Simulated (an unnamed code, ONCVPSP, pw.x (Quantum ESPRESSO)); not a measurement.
osmium (Os): does the ONCV potential hold in the solid?

ONCVPSP 4.0.1 input, shortened (lines: element, Z, core and valence counts, functional; n l f; lmax; l rc ep ncon nbas qcut; lloc lpopt rc5 dvloc0; l nproj debl; icmod fcfact rcfact), PBE, scalar-relativistic:

```
  Os 76.00   10    4        4      upf
    1    0    2.00
    2    0    2.00
    2    1    6.00
    3    0    2.00
    3    1    6.00
    3    2   10.00
    4    0    2.00
    4    1    6.00
    4    2   10.00
    4    3   14.00
    5    0    2.00
    5    1    6.00
    5    2    6.00
    6    0    2.00
    2
    0    1.75    0.00    4    7    7.70
    1    1.50    0.00    4    8   11.40
    2    2.05    0.00    4    9    8.20
    4    5    1.15    4.00
    0    2    0.40
    1    2    0.80
    2    2    2.70
    3    5.25    1.40
```

In the p channel the program set the typed energies aside and used -1.868, 0.250 Ha.

Atomic tests: cutoffs needed: 37 Ha and 44 Ha (the cutoffs (Ha) at which the residual kinetic energy of the hardest occupied pseudo-wave falls to 1 and 0.1 mHa per electron); ghost test: no bound ghost flagged; GHOST(+) flagged for s at 192.5 eV; largest excitation error: -18 meV (all-electron minus pseudo) for 5s2 5p6 5d5 6s0, out of 4 test configurations.

Crystal test: bcc Os in pw.x 7.5, no spin, 15³ k-points, Fermi–Dirac smearing 0.01 Ry, cutoffs 105/420 Ry. The reference is all-electron LAPW (unnamed code) with the same functional, mesh and smearing; V0 and B0 come from Birch–Murnaghan fits to the pressures at five volumes. Errors are pseudo minus all-electron; Δ is the rms difference of the E(V) curves that follow from these fits, minima aligned, over ±6 % about the mean V0. Mesh and smearing are coarse, so the numbers serve the comparison and aren't converged zero-temperature values; the lattice is a test structure that the element need not adopt.

All-electron: a0 = 3.093 Å (V0 = 14.79 Å³/atom), B0 = 347.4 GPa.

Q: How far does the potential miss the all-electron equation of state?

A: mean pressure error (GPa): -4.12; a0 (Å): 3.081; a0 error (%): -0.40; B0 error (%): +0.9; Δ (meV/atom): 13.5.

| V (Å³/atom) | P all-electron (GPa) | P pseudo (GPa) |
| --- | --- | --- |
| 14.054 | 20.14 | 15.13 |
| 14.424 | 9.33 | 4.82 |
| 14.794 | -0.02 | -4.09 |
| 15.164 | -8.10 | -11.79 |
| 15.534 | -15.08 | -18.43 |

Q: At the middle volume, how do free energy and pressure move when the wave cutoff is lowered (ecutrho kept at four times it)?

A:

```tsv
cutoff (Ry)	shift of F (meV/atom)	shift of P (GPa)
47	+3506.8	-111.89
63	+606.2	-33.73
84	+30.0	-2.91
```

The run at the middle volume (120 k-points, 7 iterations) took about 38 s on one core of a shared host (Intel(R) Xeon(R) 6975P-C, 192 threads, 756 GiB, load 147).
